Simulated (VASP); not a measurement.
# GaAs in VASP: relaxation of the atoms with PBE

Aim: the relaxation of the atoms of GaAs with PBE.

Everything below comes from runs of VASP 6.6.1. Logs are shortened: lines on timing, memory, paths and dates and some standing lists are left out, and cuts for length are marked.

## 1. The structure

The cell holds a slab with vacuum, 18 atoms: a = 3.997 Å, b = 5.653 Å, c = 29.989 Å, α = 90.00°, β = 90.00°, γ = 90.00°.

## 2. Relaxation of the atoms, PBE

The input, INCAR:

```
PREC     = Accurate       # precision mode
ENCUT    = 320            # plane-wave cutoff, eV
EDIFF    = 1E-6           # SCF threshold, eV
ISMEAR   = 0              # smearing method
SIGMA    = 0.05           # smearing width, eV
LREAL    = F              # projectors in reciprocal space
LASPH    = T              # aspherical terms in the spheres
NELM     = 100            # most SCF steps
ALGO     = Normal         # electronic algorithm
ISIF     = 2              # what is computed and relaxed
LWAVE    = F              # write WAVECAR
LCHARG   = F              # write CHGCAR
GGA      = PE             # functional
IBRION   = 2              # ionic algorithm
NSW      = 60             # ionic steps
EDIFFG   = -0.02          # ionic threshold
```

The input, KPOINTS:

```
Automatic mesh
0
Gamma
  5 4 1
```

The input, POSCAR:

```
GaAs
1.0
    3.9972746340      0.0000000000      0.0000000000
    0.0000000000      5.6530000000      0.0000000000
    0.0000000000      0.0000000000     29.9890985362
Ga As
9 9
Direct
    0.0000000000      0.0000000000      0.2334181533
    0.5000000000      0.5000000000      0.3000636150
    0.0000000000      0.0000000000      0.3667090767
    0.5000000000      0.5000000000      0.4333545383
    0.0000000000      0.0000000000      0.5000000000
    0.5000000000      0.5000000000      0.5666454617
    0.0000000000      0.0000000000      0.6332909233
    0.5000000000      0.5000000000      0.6999363850
    0.0000000000      0.0000000000      0.7665818467
    0.5000000000      0.2500000000      0.2334181533
    0.0000000000      0.7500000000      0.3000636150
    0.5000000000      0.2500000000      0.3667090767
    0.0000000000      0.7500000000      0.4333545383
    0.5000000000      0.2500000000      0.5000000000
    0.0000000000      0.7500000000      0.5666454617
    0.5000000000      0.2500000000      0.6332909233
    0.0000000000      0.7500000000      0.6999363850
    0.5000000000      0.2500000000      0.7665818467
```

Potentials or basis: VASP PAW PBE potentials, release 64 (Ga_d, As).

On the command line:

```sh
> cat potpaw_PBE.64/Ga_d/POTCAR potpaw_PBE.64/As/POTCAR > POTCAR
> mpirun -np 1 vasp_std > vasp.out
```

OUTCAR:

```text
PREC = Accurate
   ENCUT = 320
   EDIFF = 1E-6
   ISMEAR = 0
   LREAL = F
   LASPH = T
   NELM = 100
   ISIF = 2
   GGA = PE
   IBRION = 2
   NSW = 60
   EDIFFG = -0.02

 ion  position               nearest neighbor table
   1  0.000  0.000  0.233-  10 2.45  10 2.45  11 2.45
   2  0.500  0.500  0.300-  11 2.45  11 2.45  12 2.45  10 2.45
   3  0.000  0.000  0.367-  13 2.45  12 2.45  12 2.45  11 2.45
   4  0.500  0.500  0.433-  12 2.45  13 2.45  13 2.45  14 2.45
   5  0.000  0.000  0.500-  14 2.45  14 2.45  15 2.45  13 2.45
   6  0.500  0.500  0.567-  16 2.45  15 2.45  15 2.45  14 2.45
   7  0.000  0.000  0.633-  15 2.45  16 2.45  16 2.45  17 2.45
   8  0.500  0.500  0.700-  17 2.45  17 2.45  18 2.45  16 2.45
   9  0.000  0.000  0.767-  18 2.45  18 2.45  17 2.45
  10  0.500  0.250  0.233-   1 2.45   1 2.45   2 2.45
  11  0.000  0.750  0.300-   2 2.45   2 2.45   3 2.45   1 2.45
  12  0.500  0.250  0.367-   4 2.45   3 2.45   3 2.45   2 2.45
  13  0.000  0.750  0.433-   3 2.45   4 2.45   4 2.45   5 2.45
  14  0.500  0.250  0.500-   5 2.45   5 2.45   6 2.45   4 2.45
  15  0.000  0.750  0.567-   7 2.45   6 2.45   6 2.45   5 2.45
  16  0.500  0.250  0.633-   6 2.45   7 2.45   7 2.45   8 2.45
  17  0.000  0.750  0.700-   8 2.45   8 2.45   9 2.45   7 2.45
  18  0.500  0.250  0.767-   9 2.45   9 2.45   8 2.45

  LATTYP: Found a simple orthorhombic cell.
 ALAT       =     3.9972746340
 B/A-ratio  =     1.4142135624
 C/A-ratio  =     7.5023863212

  Lattice vectors:

 A1 = (   3.9972746340,   0.0000000000,   0.0000000000)
 A2 = (   0.0000000000,   5.6530000000,   0.0000000000)
 A3 = (   0.0000000000,   0.0000000000,  29.9890985362)

Analysis of symmetry for initial positions (statically):
=====================================================================
 Subroutine PRICEL returns:
 Original cell was already a primitive cell.

 Routine SETGRP: Setting up the symmetry group for a
 simple orthorhombic supercell.

 Subroutine GETGRP returns: Found  4 space group operations
 (whereof  4 operations were pure point group operations)
 out of a pool of  8 trial point group operations.

The static configuration has the point symmetry C_2v.

Analysis of symmetry for dynamics (positions and initial velocities):
=====================================================================
 Subroutine PRICEL returns:
 Original cell was already a primitive cell.

 Routine SETGRP: Setting up the symmetry group for a
 simple orthorhombic supercell.

 Subroutine GETGRP returns: Found  4 space group operations
 (whereof  4 operations were pure point group operations)
 out of a pool of  8 trial point group operations.

The dynamic configuration has the point symmetry C_2v.

 Subroutine INISYM returns: Found  4 space group operations
 (whereof  4 operations are pure point group operations),
 and found     1 'primitive' translations

----------------------------------------------------------------------------------------

                                     Primitive cell

  volume of cell :     677.6515

  direct lattice vectors                    reciprocal lattice vectors
     3.997274634  0.000000000  0.000000000     0.250170452  0.000000000  0.000000000
     0.000000000  5.653000000  0.000000000     0.000000000  0.176897223  0.000000000
     0.000000000  0.000000000 29.989098536     0.000000000  0.000000000  0.033345450

  length of vectors
     3.997274634  5.653000000 29.989098536     0.250170452  0.176897223  0.033345450

  position of ions in fractional coordinates (direct lattice)
     0.000000000  0.000000000  0.233418153
     0.500000000  0.500000000  0.300063615
     0.000000000  0.000000000  0.366709077
     0.500000000  0.500000000  0.433354538
     0.000000000  0.000000000  0.500000000
     0.500000000  0.500000000  0.566645462
[... 10 lines left out ...]
     0.000000000  0.750000000  0.699936385
     0.500000000  0.250000000  0.766581847

  ion indices of the primitive-cell ions
   primitive index   ion index
                 1           1
                 2           2
                 3           3
                 4           4
                 5           5
                 6           6
[... 10 lines left out ...]
                17          17
                18          18

----------------------------------------------------------------------------------------

 KPOINTS: Automatic mesh

Automatic generation of k-mesh.
 Grid dimensions read from file:
 generate k-points for:    5    4    1

 Generating k-lattice:

  Cartesian coordinates                     Fractional coordinates (reciprocal lattice)
     0.050034090  0.000000000  0.000000000     0.200000000  0.000000000  0.000000000
     0.000000000  0.044224306  0.000000000     0.000000000  0.250000000  0.000000000
     0.000000000  0.000000000  0.033345450     0.000000000  0.000000000  1.000000000

  Length of vectors
     0.050034090  0.044224306  0.033345450

  Shift w.r.t. Gamma in fractional coordinates (k-lattice)
     0.000000000  0.000000000  0.000000000

 Subroutine IBZKPT returns following result:
 ===========================================

 Found      9 irreducible k-points:

 Following reciprocal coordinates:
            Coordinates               Weight
  0.000000  0.000000  0.000000      1.000000
  0.200000  0.000000  0.000000      2.000000
  0.400000  0.000000  0.000000      2.000000
  0.000000  0.250000  0.000000      2.000000
  0.200000  0.250000  0.000000      4.000000
  0.400000  0.250000  0.000000      4.000000
  0.000000  0.500000  0.000000      1.000000
  0.200000  0.500000  0.000000      2.000000
  0.400000  0.500000  0.000000      2.000000
   k-points           NKPTS =      9   k-points in BZ     NKDIM =      9   number of bands    NBANDS=     97
   number of dos      NEDOS =    301   number of ions     NIONS =     18
   total plane-waves  NPLWV = 155520
   dimension x,y,z NGX =    24 NGY =   36 NGZ =  180
   dimension x,y,z NGXF=    48 NGYF=   72 NGZF=  360
   ions per type =               9   9
   NGX,Y,Z   is equivalent  to a cutoff of   9.98, 10.59,  9.98 a.u.
   NGXF,Y,Z  is equivalent  to a cutoff of  19.96, 21.17, 19.96 a.u.
 SYSTEM =  unknown system
   PREC   = accura    normal or accurate (medium, high low for compatibility)
   ISTART =      0    job   : 0-new  1-cont  2-samecut
   ICHARG =      2    charge: 1-file 2-atom 10-const
   ISPIN  =      1    spin polarized calculation?
   LNONCOLLINEAR =      F non collinear calculations
   LSORBIT =      F    spin-orbit coupling
   LASPH  =      T    aspherical Exc in radial PAW
   ENCUT  =  320.0 eV  23.52 Ry    4.85 a.u.   5.83  8.25 43.74*2*pi/ulx,y,z
   NELM   =    100;   NELMIN=  2; NELMDL= -5     # of ELM steps
   EDIFF  = 0.1E-05   stopping-criterion for ELM
   LREAL  =      F    real-space projection
   EDIFFG = -.2E-01   stopping-criterion for IOM
   NSW    =     60    number of steps for IOM
   IBRION =      2    ionic relax: 0-MD 1-quasi-New 2-CG
   NFREE  =      1    steps in history (QN), initial steepest desc. (CG)
   ISIF   =      2    stress and relaxation
   ISYM   =      2    0-nonsym 1-usesym 2-fastsym
   POTIM  = 0.5000    time-step for ionic-motion
   TEBEG  =    0.0;   TEEND  =   0.0 temperature during run
   PSTRESS=    0.0 pullay stress
   NELECT =     162.0000    total number of electrons
   NUPDOWN=      -1.0000    fix difference up-down
   EMIN   =  10.00;   EMAX   =-10.00  energy-range for DOS
   EFERMI =   0.00;   METHOD = LEGACY
   ISMEAR =     0;   SIGMA  =   0.05  broadening in eV -4-tet -1-fermi 0-gaus
   EFERMI_NEDOS =   21; number of points for ismear=-14 and -15
   IALGO  =     38    algorithm
   IMIX   =      4    mixing-type and parameters
     AMIX     =   0.40;   BMIX     =  1.00
     AMIX_MAG =   1.60;   BMIX_MAG =  1.00
  volume/ion in A,a.u.               =      37.65       254.06
  Fermi-wavevector in a.u.,A,eV,Ry     =   1.016041  1.920038 14.045817  1.032338
  Thomas-Fermi vector in A             =   2.149361
   LORBIT       =      0    0 simple, 1 ext, 2 COOP (PROOUT), +10 PAW based schemes
   GGA     = PE    functional components
   LHFCALC =     F    Hartree Fock is set to
   AEXX    =    0.0000 exact exchange contribution
   IVDW    =     0    specifies the selected vdW correction
   LEPSILON=     F    determine dielectric tensor
   LRPA    =     F    only Hartree local field effects (RPA)
 conjugate gradient relaxation of ions
 non-spin polarized calculation
 Gauss-broadening in eV      SIGMA  =   0.05
  energy-cutoff  :      320.00
  volume of cell :      677.65
 maximum number of plane-waves:      8840
 NGX is ok and might be reduce to    24
   NGX = 11   NGY = 17   NGZ = 87

--------------------------------------- Ionic step        1  -------------------------------------------

 number of electron     162.0000439 magnetization

 Free energy of the ion-electron system (eV)
  ---------------------------------------------------
  ext. energy  EPLUGINS =         0.00000000
  ---------------------------------------------------
  free energy    TOTEN  =       -71.18424373 eV

  energy without entropy =      -71.18424365  energy(sigma->0) =      -71.18424369

------------------------ aborting loop because EDIFF is reached ----------------------------------------

  FORCE on cell =-STRESS in cart. coord.  units (eV):
  Direction    XX          YY          ZZ          XY          YZ          ZX
  --------------------------------------------------------------------------------------
  -------------------------------------------------------------------------------------
  Total        7.2951640      5.8538191      9.0738917      0.0000000      0.0000000      0.0000000
  in kB       17.2480204     13.8402360     21.4534821      0.0000000      0.0000000      0.0000000
  external PRESSURE =      17.5139128 kB  Pullay stress =       0.0000000 kB
[... 137 lines left out ...]
  FREE ENERGIE OF THE ION-ELECTRON SYSTEM (eV)
  ---------------------------------------------------
  free  energy   TOTEN  =       -72.0132708897 eV

  energy  without entropy=      -72.0132708897  energy(sigma->0) =      -72.01327089

[... ionic steps 4 to 21 ...]

--------------------------------------- Ionic step       22  -------------------------------------------

 number of electron     162.0000243 magnetization

------------------------ aborting loop because EDIFF is reached ----------------------------------------

  FORCE on cell =-STRESS in cart. coord.  units (eV):
  Direction    XX          YY          ZZ          XY          YZ          ZX
  --------------------------------------------------------------------------------------
  -------------------------------------------------------------------------------------
  Total        5.1778729      3.3070326      0.3965060      0.0000000      0.0000000      0.0000000
  in kB       12.2420905      7.8188464      0.9374627      0.0000000      0.0000000      0.0000000
  external PRESSURE =       6.9994665 kB  Pullay stress =       0.0000000 kB
[... 89 lines left out ...]
  energy  without entropy=      -72.6919457286  energy(sigma->0) =      -72.69194573

--------------------------------------- Ionic step       24  -------------------------------------------

 number of electron     162.0000262 magnetization

 Free energy of the ion-electron system (eV)
  ---------------------------------------------------
  ext. energy  EPLUGINS =         0.00000000
  ---------------------------------------------------
  free energy    TOTEN  =       -72.69250354 eV

  energy without entropy =      -72.69250354  energy(sigma->0) =      -72.69250354

 E-fermi :   0.7086     XC(G=0):  -6.3164

 val. band max:        0.4924884130   @ k =   0.0000   0.0000   0.0000
 cond. band min:       1.2074218806   @ k =   0.0000   0.0000   0.0000
 fundamental gap:      0.7149334676
 Fermi energy:         0.7086290122

 k-point     1 :       0.0000    0.0000    0.0000
  band No.  band energies     occupation
      1     -14.5430      2.00000
      2     -14.5430      2.00000
      3     -14.4588      2.00000
      4     -14.4588      2.00000
      5     -14.4178      2.00000
      6     -14.4178      2.00000
[... 853 lines left out ...]
     92       4.2279      0.00000
     93       4.8905      0.00000
 [bands above 93 left out]

------------------------ aborting loop because EDIFF is reached ----------------------------------------

  FORCE on cell =-STRESS in cart. coord.  units (eV):
  Direction    XX          YY          ZZ          XY          YZ          ZX
  --------------------------------------------------------------------------------------
  -------------------------------------------------------------------------------------
  Total        5.2087922      3.2674618      0.2525252      0.0000000      0.0000000      0.0000000
  in kB       12.3151932      7.7252886      0.5970475      0.0000000      0.0000000      0.0000000
  external PRESSURE =       6.8791764 kB  Pullay stress =       0.0000000 kB
[... 33 lines left out ...]
  FREE ENERGIE OF THE ION-ELECTRON SYSTEM (eV)
  ---------------------------------------------------
  free  energy   TOTEN  =       -72.6925035447 eV

  energy  without entropy=      -72.6925035447  energy(sigma->0) =      -72.69250354

 reached required accuracy - stopping structural energy minimisation
```

Wall time 2.8 h (1 thread of AMD EPYC 7R43 (Zen 3), shared host); peak memory 0.57 GiB.

Results:

- Free energy: -72.6925 eV
- Energy gained by relaxing: 83.8 meV/atom
- Ionic steps: 24
- Largest force after relaxing: 0.018 eV/Å
- Band gap on the k mesh: 0.71 eV, direct

Forces in eV/Å, atoms in the order of the input:
```
Ga   0.000 -0.003 -0.006
Ga   0.000 -0.018  0.001
Ga   0.000 -0.003 -0.015
Ga   0.000  0.002 -0.005
Ga   0.000  0.002  0.000
Ga   0.000  0.002  0.005
Ga   0.000 -0.003  0.015
Ga   0.000 -0.018 -0.001
Ga   0.000 -0.003  0.006
As   0.000  0.011  0.000
As   0.000 -0.014  0.002
As   0.000  0.005 -0.007
As   0.000  0.012 -0.006
As   0.000  0.014  0.000
As   0.000  0.012  0.006
As   0.000  0.005  0.007
As   0.000 -0.014 -0.002
As   0.000  0.011  0.000
```

Step by step:
```
step  energy change (eV)  largest force (eV/Å)  pressure (GPa)
   1              0.0000                1.5646            1.75
   2             -0.4463                1.1476            1.72
   3             -0.8290                1.1288            1.69
   4             -1.1940                0.8226            1.39
   5             -1.3460                0.6104            1.06
   6             -1.4250                0.2897            1.12
   7             -1.4250                0.2756            1.11
   8             -1.4506                0.2008            1.11
   9             -1.4579                0.1722            1.12
  10             -1.4754                0.1147            1.09
  11             -1.4784                0.1739            1.07
  12             -1.4881                0.0750            1.04
  13             -1.4888                0.1015            1.03
  14             -1.4942                0.0817            0.98
  15             -1.4959                0.1136            0.94
  16             -1.4999                0.0779            0.88
  17             -1.5038                0.0691            0.78
  18             -1.5039                0.0762            0.76
  19             -1.5056                0.0465            0.74
  20             -1.5060                0.0617            0.73
  21             -1.5073                0.0254            0.71
  22             -1.5077                0.0326            0.70
  23             -1.5077                0.0328            0.70
  24             -1.5083                0.0184            0.69
```

Final structure:
```
Ga As
1.0
     3.99727    0.00000    0.00000
     0.00000    5.65300    0.00000
     0.00000    0.00000   29.98910
Ga As
9 9
Direct
  0.00000 0.06092 0.24158
  0.50000 0.48305 0.29158
  0.00000 0.98804 0.36457
  0.50000 0.48511 0.43126
  0.00000 0.98657 0.50000
  0.50000 0.48511 0.56874
  0.00000 0.98804 0.63543
  0.50000 0.48305 0.70842
  0.00000 0.06092 0.75842
  0.50000 0.27434 0.21776
  0.00000 0.73880 0.29604
  0.50000 0.24316 0.36223
  0.00000 0.73848 0.43214
  0.50000 0.23963 0.50000
  0.00000 0.73848 0.56786
  0.50000 0.24316 0.63777
  0.00000 0.73880 0.70396
  0.50000 0.27434 0.78224
```

Caveat: the cutoff is under 1.25 times the usual one of these potentials, so pressure, stress and relaxed cells hold a basis-set (Pulay) error.
